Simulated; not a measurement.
# ZrS2: the band gap up the ladder of functionals

The task here is to estimate one member of a computed series from the others.

Program: an electronic-structure code. PAW datasets, plane waves. The values are computed, spin-unpolarised, and not measurements.

## The cell

The cell was relaxed beforehand with r2SCAN+rVV10.

The symmetry is P-3m1 (No. 164, trigonal); a = 3.674 Å, c = 5.857 Å in the conventional setting, 22.83 Å³ an atom. Zr has 6 S at 2.57 Å; S has 3 Zr at 2.57 Å.

Structure file:

```cif
data_structure
_symmetry_space_group_name_H-M 'P-3m1'
_symmetry_Int_Tables_number 164
_cell_length_a 3.6744
_cell_length_b 3.6744
_cell_length_c 5.8569
_cell_angle_alpha 90.000
_cell_angle_beta 90.000
_cell_angle_gamma 120.000
_cell_volume 68.48
loop_
_atom_site_label
_atom_site_type_symbol
_atom_site_symmetry_multiplicity
_atom_site_Wyckoff_symbol
_atom_site_fract_x
_atom_site_fract_y
_atom_site_fract_z
_atom_site_occupancy
Zr1 Zr 1 a 0.00000 0.00000 0.00000 1
S1 S 2 d 0.33333 0.66667 0.24623 1
```

The first run:

Input file input.yaml:

```yaml
crystal:
  lattice:
    - [3.6743990845, 0.0, 0.0]
    - [-1.8371995423, 3.1821229508, 0.0]
    - [0.0, 0.0, 5.8568562691]
  atoms:
    - { symbol: Zr, position: [0.0, 0.0, 0.0] }
    - { symbol: S, position: [0.3333333333, 0.6666666667, 0.2462324601] }
    - { symbol: S, position: [0.6666666667, 0.3333333333, 0.7537675399] }
kpoints:
  mp_grid: { grid: [12, 12, 4] }
  band_path:
    path:
      - [[0.0, 0.0, 0.0], [0.5, -1.426380171613e-17, -1.828735080375e-29], [0.3333333333333, 0.3333333333333, -1.331027436585e-18], [0.0, 0.0, 0.0], [5.544275189816e-36, -1.873243331121e-35, 0.5], [0.5, -1.465961260829e-17, 0.5], [0.3333333333333, 0.3333333333333, 0.5], [5.544275189816e-36, -1.873243331121e-35, 0.5]]
      - [[0.5, -1.465961260829e-17, 0.5], [0.5, -1.426380171613e-17, -1.828735080375e-29]]
      - [[0.3333333333333, 0.3333333333333, 0.5], [0.3333333333333, 0.3333333333333, -1.331027436585e-18]]
    npoints: 10
hamiltonian:
  xc: pbe
scf:
  occupations: { method: fermi_dirac, width: 0.02 }
  n_extra_bands: 4
output:
  forces: true
  stress: true
  eigenvalues: true
```

Command:

```
$ dft run input.yaml --threads 2 --pin off --max-ram 2211MiB --backend cpu --events-out ev --progress --plain --runs-dir out
```

Steps of the session up to this table: Band structure with PBE; r2SCAN; Single point with HSE06; PBE+SOC; G0W0 on PBE; PBE0.

One table of the session follows, with a row left open; its other results are not shown here.

| level | gap (eV) |
| --- | --- |
| PBE | ? |
| r2SCAN | 1.18 |
| HSE06 | 1.67 |
| PBE+SOC | 0.87 |
| G0W0@PBE (204 empty bands) | 1.73 |
| PBE0 | 2.35 |

Q: Estimate the row for PBE from the others.

**Answer.** gap (eV): 0.88. In the column «gap (eV)» it lies between PBE+SOC (0.87) and r2SCAN (1.18).

Meshes: PBE 12×12×4, r2SCAN 12×12×4, HSE06 6×6×4, PBE+SOC 12×12×4, PBE0 6×6×4

Limits of these values: Warnings in the runs' records: stress exchange threshold loose, stress scf threshold loose.

Timing: 6 timed runs behind this (inputs of 3 atoms) needed 3.3 to 97 s of wall time each (median 44 s), on 2 threads of Arm Neoverse V1. Among them: PBE band structure, 3.3 s; r2SCAN single point, 6.3 s; PBE0 single point, 95 s; HSE06 single point, 97 s. This isn't a like-for-like benchmark. The hosts were shared with other jobs. The program was a development build.
